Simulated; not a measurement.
Theory: DFT PBE, scalar-relativistic, plane waves, PAW. All cells share a 420 eV cutoff and Γ-centred k meshes spaced at most about 0.3 Å⁻¹ (about 0.25 or finer for metals, 2π included). No spin polarisation.

All energies are static (0 K, no zero-point motion).

Two relaxed structures of ZrTa₂N₄:

A. Space group Fd-3m (No. 227), cubic, a = 8.912 Å. Around Zr lie 4 N at 2.08 Å and 12 Ta at 3.69 Å; Ta has 6 N at 2.15 Å, 6 Ta at 3.15 Å, 6 Zr at 3.69 Å, 2 N at 3.71 Å and 6 N at 3.91 Å; around N lie 1 Zr at 2.08 Å and 3 Ta at 2.15 Å.

B. Space group P2/m (No. 10), monoclinic, a = 5.280 Å, b = 3.126 Å, c = 5.487 Å, β = 107.7°. Zr has 6 N at 2.24–2.27 Å, 2 Zr at 3.13 Å and 6 Ta at 3.16–3.18 Å; Ta on its first site is surrounded by 6 N at 2.12–2.19 Å, 6 Ta at 3.07–3.13 Å and 2 Zr at 3.18 Å; Ta on its second site has 6 N at 2.11–2.15 Å, 6 Ta at 3.07–3.13 Å and 4 Zr at 3.16 Å; around N on its first site lie 3 Ta at 2.11–2.12 Å and 1 Zr at 2.24 Å; N on its second site has 3 Ta at 2.15–2.19 Å and 2 Zr at 2.27 Å.

Question: Which is lower in energy, and by how much?

Answer: B is lower, by 69 meV/atom. A has the spinel type, space group Fd-3m (No. 227), 12.6 Å³/atom and no gap on its mesh; B has space group P2/m (No. 10), 12.3 Å³/atom and no gap. Counting N atoms around Ta and Zr (those within 1.25 times the shortest such distance or 1.15 times the sum of covalent radii, 1.27 where that leaves under three), A has Zr 4, Ta 6 and B has Zr 6, Ta 6. Both come from invented guesses.

Spin–orbit coupling, which can matter for Ta, is left out. Cells relaxed within their symmetry can be saddle points.
